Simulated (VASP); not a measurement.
# WS₂: relaxation of the cell

WS₂, P6_3/mmc (no. 194), 6 atoms in the cell. PBE with D4; PAW potentials W_sv, S (PBE set).

The cell is changed on purpose: volume scaled by 0.95.

What the run is for: cell; Relaxation passes: 3.

## Input

INCAR.step1:
```
SYSTEM = WS2
ALGO = Normal
EDIFF = 1E-7
EDIFFG = -0.002
EFERMI = MIDGAP
ENCUT = 690
GGA = PE
GGA_COMPAT = .FALSE.
IBRION = 2
ISIF = 3
ISMEAR = 0
IVDW = 13
KPAR = 4
LASPH = .TRUE.
LCHARG = .FALSE.
LREAL = .FALSE.
LWAVE = .FALSE.
NELM = 120
NELMIN = 4
NSW = 80
POTIM = 0.5
PREC = Accurate
SIGMA = 0.03
```

INCAR.step4, as INCAR.step1 but for:
```
- EDIFFG = -0.002
- IBRION = 2
- ISIF = 3
- NELMIN = 4
- NSW = 80
- POTIM = 0.5
+ ISIF = 2
```

KPOINTS:
```
Automatic mesh
0
Gamma
  10 10 3
  0 0 0
```

POSCAR.step1:
```
WS2
1.0
    3.1260912805      0.0000000000      0.0000000000
   -1.5630456403      2.7072744634      0.0000000000
    0.0000000000      0.0000000000     12.2880946561
W S
2 4
Direct
    0.6666666667      0.3333333333      0.7500000000
    0.3333333333      0.6666666667      0.2500000000
    0.6666666667      0.3333333333      0.3750000000
    0.3333333333      0.6666666667      0.8750000000
    0.6666666667      0.3333333333      0.1250000000
    0.3333333333      0.6666666667      0.6250000000
```

Commands (each step's output is kept before the next begins):
```
cat potpaw_PBE.64/W_sv/POTCAR potpaw_PBE.64/S/POTCAR > POTCAR
cp INCAR.step1 INCAR
cp POSCAR.step1 POSCAR
mpirun -np 4 vasp_std > vasp.out
cp CONTCAR POSCAR
mpirun -np 4 vasp_std > vasp.out
cp CONTCAR POSCAR
mpirun -np 4 vasp_std > vasp.out
cp CONTCAR POSCAR
cp INCAR.step4 INCAR
mpirun -np 4 vasp_std > vasp.out
```

## Result

- Volume (A^3): 105.358
- Pressure left (GPa): -0.01
- Ionic steps: 36
- SCF steps in all: 280

Ionic steps, some left out (each pass sets up its plane waves anew for its first cell):

| Pass | Energy (eV) | Largest force (eV/A) | Volume (A^3/atom) | Pressure (GPa) | SCF steps |
|---|---|---|---|---|---|
| 1 | -49.77132 | 1.1023 | 17.3327 | 7.70 | 17 |
| 1 | -49.89047 | 0.0157 | 17.9435 | -0.49 | 13 |
| 1 | -49.89071 | 0.0780 | 17.9038 | -0.03 | 8 |
| 1 | -49.89500 | 0.0732 | 17.7873 | 0.01 | 11 |
| 1 | -49.89819 | 0.0865 | 17.6106 | -0.61 | 7 |
| 1 | -49.89878 | 0.0036 | 17.6115 | -0.22 | 4 |
| 1 | -49.89900 | 0.0013 | 17.5682 | 0.03 | 8 |
| 1 | -49.89901 | 0.0101 | 17.5710 | 0.03 | 7 |
| 1 | -49.89902 | 0.0085 | 17.5716 | 0.01 | 5 |
| 1 | -49.89903 | 0.0072 | 17.5721 | -0.01 | 5 |
| 1 | -49.89906 | 0.0031 | 17.5678 | -0.05 | 5 |
| 1 | -49.89907 | 0.0019 | 17.5639 | -0.03 | 4 |
| 1 | -49.89907 | 0.0012 | 17.5619 | -0.02 | 4 |
| 1 | -49.89907 | 0.0003 | 17.5595 | 0.00 | 4 |
| 1 | -49.89907 | 0.0006 | 17.5600 | -0.00 | 4 |
| 1 | -49.89908 | 0.0005 | 17.5594 | 0.00 | 4 |
| 1 | -49.89908 | 0.0027 | 17.5589 | 0.01 | 4 |
| 1 | -49.89908 | 0.0019 | 17.5596 | -0.00 | 5 |
| 2 | -49.89915 | 0.0019 | 17.5596 | -0.01 | 17 |
| 3 | -49.89915 | 0.0019 | 17.5596 | -0.01 | 17 |

The volume after each pass is 17.5596, 17.5596, 17.5596 A^3/atom.

VASP 6.6.1 took 405 s on 4 cores (AMD EPYC 9R45 (Zen 5)), a shared host.
